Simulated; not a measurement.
## CuO under changes of volume

One of the cells (12.605 Å³/atom); the others are scaled copies at fixed shape and fractional positions:

```
Cu O
1.0
     0.00000    2.32725    2.32725
     2.32725    0.00000    2.32725
     2.32725    2.32725    0.00000
Cu O
1 1
Direct
  0.00000 0.00000 0.00000
  0.25000 0.25000 0.25000
```

Measurements of this composition are mostly on another form, of space group No. 15.

| Quantity | Value |
| --- | --- |
| Program | unnamed code |
| Functional | BLYP |
| Potentials or basis | built-in PAW |
| Cutoff | 420 eV (not typed: the program's choice for these potentials) |
| k mesh | 10 × 10 × 10 |
| Occupations | fermi-dirac, width 0.05 eV |
| Spin | no spin polarisation |

```tsv
volume (Å³/atom)	energy over the lowest point (meV/atom)	pressure (GPa)
11.848	?	?
12.100	0.00	-0.7
12.353	3.08	-3.1
12.605	9.74	-5.2
12.857	19.42	-7.0
13.109	31.90	-8.7
13.361	46.90	-10.2
```

Q: What does the run at 11.848 Å³/atom give?

A: Energy over the lowest point 0.77 meV/atom; pressure 2.0 GPa.

Worked out: A Birch-Murnaghan fit of order 3 (a polynomial in V^(-2/3)) to the other rows has its minimum at 12.02 Å³/atom, just outside them, with B0 = V·E''(V) = 123 GPa and B' = 4.4. It gives 0.80 meV/atom at 11.848 Å³/atom, against the run's 0.77, and -dE/dV = 1.9 GPa, against 2.0.

Energies are extrapolated to zero smearing.

Caveats: an odd number of electrons without spin polarisation forces a metal; a magnetic or distorted state may lie lower; the run has no spin polarisation; the PAW data sets come from PBE, with cores solved anew for the run's functional, which leaves a small shift of forces and pressure.

Time and hardware: 7 timed runs behind this (BLYP single point; inputs of 2 atoms) took 1.3 s of wall time each, on 2 threads of Arm Neoverse V1. Launch command: `dft run input.yaml --threads 2 --pin off --max-ram 5632MiB --backend cpu --events-out ev --progress --plain --runs-dir out`. The hosts were shared with other jobs. The program was a development build.
